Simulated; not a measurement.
Computed with an electronic-structure code, DFT PBE, scalar-relativistic, plane waves, PAW, and for the lanthanide a 4f-in-core norm-conserving potential. Settings: cutoff 690 eV, Γ-centred meshes spaced at most about 0.3 Å⁻¹, and about 0.25 Å⁻¹ or finer for metals (2π included), Gaussian smearing. No spin polarisation.

Each guess is relaxed in cell and atoms at zero pressure, on a coarse mesh first where it starts far from rest and then on a converged one. The steps can't lower the symmetry of the start, but it can rise. Energies are static (0 K, no zero-point motion).

Two unrelaxed guesses for SmSc₂As₃:

A.

```
CELL_PARAMETERS angstrom
4.12562 0.00000 0.00000
-2.06281 3.57289 0.00000
0.00000 0.00000 10.29921
ATOMIC_POSITIONS crystal
Sm 0.00000 0.00000 0.50000
Sc 0.00000 0.00000 0.81237
Sc 0.00000 0.00000 0.18763
As 0.33333 0.66667 0.50000
As 0.66667 0.33333 0.50000
As 0.00000 0.00000 0.00000
```

B.

```
CELL_PARAMETERS angstrom
6.41000 0.00000 0.00000
-3.20500 5.55122 0.00000
0.00000 0.00000 3.71901
ATOMIC_POSITIONS crystal
Sm 0.00000 0.00000 0.50000
Sc 0.33333 0.66667 0.50000
Sc 0.66667 0.33333 0.50000
As 0.00000 0.50000 0.00000
As 0.50000 0.00000 0.00000
As 0.50000 0.50000 0.00000
```

Question: Where do they end, and which end is lower?

Answer: B ends lower, by 1.37 eV/atom. A: P6/mmm at 25.3 Å³/atom → P6/mmm at 41.1 Å³/atom; B: P6/mmm at 22.1 Å³/atom → P6/mmm at 23.3 Å³/atom. Counting As atoms around Sc and Sm (those within 1.25 times the shortest such distance or 1.15 times the sum of covalent radii, 1.27 where that leaves under three; the shortest distance is added where it exceeds 1.18 times the sum of covalent radii), the end of A has Sm 6, Sc 1 and the end of B has Sm 12 from 3.8 Å, Sc 6. End of A. Conventional cell: a = 5.034 Å, c = 11.237 Å. Sm has 6 As at 2.91 Å and 2 Sc at 3.19 Å; around Sc lie 1 As at 2.42 Å and 1 Sm at 3.19 Å; around As on a site of symmetry -6m2 lie 3 As at 2.91 Å and 3 Sm at 2.91 Å; 1 more site not described. End of B. Conventional cell: a = 6.544 Å, c = 3.767 Å. Sm has 2 Sm at 3.77 Å, 12 As at 3.78 Å and 6 Sc at 3.78 Å; around Sc lie 6 As at 2.67 Å, 5 Sc at 3.77–3.78 Å and 3 Sm at 3.78 Å; As has 4 Sc at 2.67 Å, 4 As at 3.27 Å, 2 As at 3.77 Å and 4 Sm at 3.78 Å.

Ends held by symmetry can be saddle points. Neither end is the lowest form computed: that has space group P-4m2 (No. 115) and lies 0.33 eV/atom below the better end. Some structure types and database cells were kept out of the candidates from the start, so a known form may be missing.

The lanthanide is trivalent by construction, without f bands, f moments or other valences.
